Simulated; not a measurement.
ScAl3N4, ordered on the wurtzite lattice (Cm) with 8 atoms a cell, relaxed with r2SCAN. Space group Cm (No. 8), monoclinic; a = 11.563 Å, b = 3.205 Å, c = 5.596 Å, β = 118.9° in the conventional setting, 11.34 Å³ an atom. Around Al lie 4 N at 1.91–1.97 Å; around Al lie 4 N at 1.86–1.96 Å; around N lie 3 Al at 1.90–1.91 Å and 1 Sc at 2.06 Å; around N lie 4 Al at 1.95–1.97 Å; around Al lie 4 N at 1.88–1.95 Å; around Sc lie 4 N at 2.01–2.08 Å; around N lie 2 Al at 1.86–1.88 Å and 2 Sc at 2.01 Å; around N lie 3 Al at 1.92 Å and 1 Sc at 2.08 Å.

```cif
data_structure
_symmetry_space_group_name_H-M 'Cm'
_symmetry_Int_Tables_number 8
_cell_length_a 11.5631
_cell_length_b 3.2051
_cell_length_c 5.5962
_cell_angle_alpha 90.000
_cell_angle_beta 118.938
_cell_angle_gamma 90.000
_cell_volume 181.51
loop_
_atom_site_label
_atom_site_type_symbol
_atom_site_symmetry_multiplicity
_atom_site_Wyckoff_symbol
_atom_site_fract_x
_atom_site_fract_y
_atom_site_fract_z
_atom_site_occupancy
Al1 Al 2 a 0.50265 0.50000 0.67372 1
Al2 Al 2 a 0.74824 0.00000 0.08483 1
N1 N 2 a 0.69083 0.50000 0.87750 1
N2 N 2 a 0.94217 0.00000 0.27901 1
Al3 Al 2 a 0.99495 0.50000 0.15797 1
Sc1 Sc 2 a 0.74284 0.50000 0.57303 1
N3 N 2 a 0.68007 0.00000 0.32511 1
N4 N 2 a 0.94825 0.50000 0.77884 1
```

The questions ask for values computed with an electronic-structure code on this geometry. No spin polarisation and no zero-point or thermal motion; the cell was built from a prototype and may be hypothetical.

Problem. Is there a gap with PBE, and of what kind?

Solution. With PBE the valence top lies at D₂–A (0.10 of the way from D₂) and the conduction bottom at Γ, 3.69 eV higher; the smallest vertical gap, at Γ, is 3.83 eV.

Problem. How does the gap change from PBE to HSE06 (6×6×4)?

Solution. With HSE06 the valence top lies at k = (0.229, -0.234, -1/2) and the conduction bottom at Γ, 5.03 eV higher; the smallest vertical gap, at Γ, is 5.09 eV. The gap differs by +1.34 eV from PBE's.

Problem. How does the gap change from PBE to PBE0 (6×6×4)?

Solution. PBE0 gives an indirect gap of 5.76 eV, from A to Γ; the least direct gap is 5.81 eV at Γ. The gap differs by +2.07 eV from PBE's.

Where an edge lies off the special points, it is a point of the mesh or the k point where a search put PBE's edge or least direct gap, reused for the other functionals, whose own edges may lie a little apart; PBE's own value is read along its path and can be a few hundredths of an eV high.

Coordinates of k points refer to the reciprocal vectors of the primitive cell of the runs.

The meshes of the hybrids are coarse, so their gaps aren't converged to the digits shown.

Wall times with 8 atoms in the input: PBE band structure, 5.7 s; PBE relaxation, 30 s; r2SCAN relaxation, 37 s; HSE06 single point, 2.7 min; PBE0 single point, 2.7 min. They ran on 4 threads of AMD EPYC 9B14 (Zen 4). Launch command: `dft run input.yaml --threads 4 --pin off --max-ram 6451MiB --backend cpu --events-out ev --progress --plain --runs-dir out`. The times give a sense of scale, and aren't a controlled comparison. The hosts were shared, and the program was a development build.
